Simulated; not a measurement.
AgF in the rocksalt structure, relaxed with r2SCAN: 8 runs, each a construction of maximally localised Wannier functions. Space group Fm-3m (No. 225), cubic; conventional cell a = 4.920 Å, 14.88 Å³ an atom. Ag has 6 F at 2.46 Å; F has 6 Ag at 2.46 Å. No spin polarisation and no zero-point or thermal motion.

```yaml
crystal:
  lattice:
    - [0.00000, 2.45989, 2.45989]
    - [2.45989, 0.00000, 2.45989]
    - [2.45989, 2.45989, 0.00000]
  atoms:
    - { symbol: Ag, position: [0.00000, 0.00000, 0.00000] }
    - { symbol: F, position: [0.50000, 0.50000, 0.50000] }
```

Windows count from the top of the filled bands, or the Fermi level where a functional gives no gap; a dash means that no such window was set (without an outer window there is no disentanglement).

| functional | SCF mesh | trial orbitals | functions | mesh | window (eV) | frozen (eV) | Ω total (Å²) | Ω invariant (Å²) | largest spread (Å²) | least projectability | interpolation miss of the model's filled bands (eV, to the nearest computed level) |
| --- | --- | --- | --- | --- | --- | --- | --- | --- | --- | --- | --- |
| PBE | 8×8×8 | F s, F p | 4 | 6×6×6 | – | – | 4.74 | 4.34 | 1.19 | 0.59 | 0.025 |
| PBE | 8×8×8 | F p | 3 | 6×6×6 | – | – | 4.65 | 4.58 | 1.55 | 0.59 | 0.026 |
| PBE | 8×8×8 | Ag d, F p | 8 | 6×6×6 | – | – | 5.87 | 5.75 | 0.74 | 0.81 | 0.035 |
| PBE | 8×8×8 | Ag d | 5 | 6×6×6 | – | – | 7.27 | 7.04 | 1.98 | 0.59 | 0.062 |
| r2SCAN | 8×8×8 | F s, F p | 4 | 6×6×6 | – | – | 4.51 | 4.12 | 1.13 | 0.60 | 0.020 |
| HSE06 | 6×6×6 | F s, F p | 4 | 6×6×6 | – | – | 4.84 | 4.41 | 1.21 | 0.57 | – |

**Question.** Estimate from these rows what the further settings give.
```json
{"functional": "HSE06", "SCF mesh": "6×6×6", "trial orbitals": "F p", "functions": "3", "mesh": "6×6×6", "window (eV)": "–", "frozen (eV)": "–"}
{"functional": "r2SCAN", "SCF mesh": "8×8×8", "trial orbitals": "Ag d", "functions": "5", "mesh": "6×6×6", "window (eV)": "–", "frozen (eV)": "–"}
```

**Answer.**
```tsv
functional	SCF mesh	trial orbitals	functions	mesh	window (eV)	frozen (eV)	Ω total (Å²)	Ω invariant (Å²)	largest spread (Å²)	least projectability	interpolation miss of the model's filled bands (eV, to the nearest computed level)
HSE06	6×6×6	F p	3	6×6×6	–	–	4.74	4.65	1.58	0.57	–
r2SCAN	8×8×8	Ag d	5	6×6×6	–	–	6.86	6.67	1.85	0.60	0.045
```

The runs are scalar-relativistic, without spin-orbit coupling.

Timing: 8 timed runs behind this (inputs of 2 atoms) needed 0.84 to 38 s of wall time each (median 1.5 s), on 4 threads of Arm Neoverse V1. Launch command: `dft run input.yaml --threads 4 --pin off --max-ram 3686MiB --backend cpu --events-out ev --progress --plain --runs-dir out`. The hosts were shared, so the times are rough. The program was a development build.
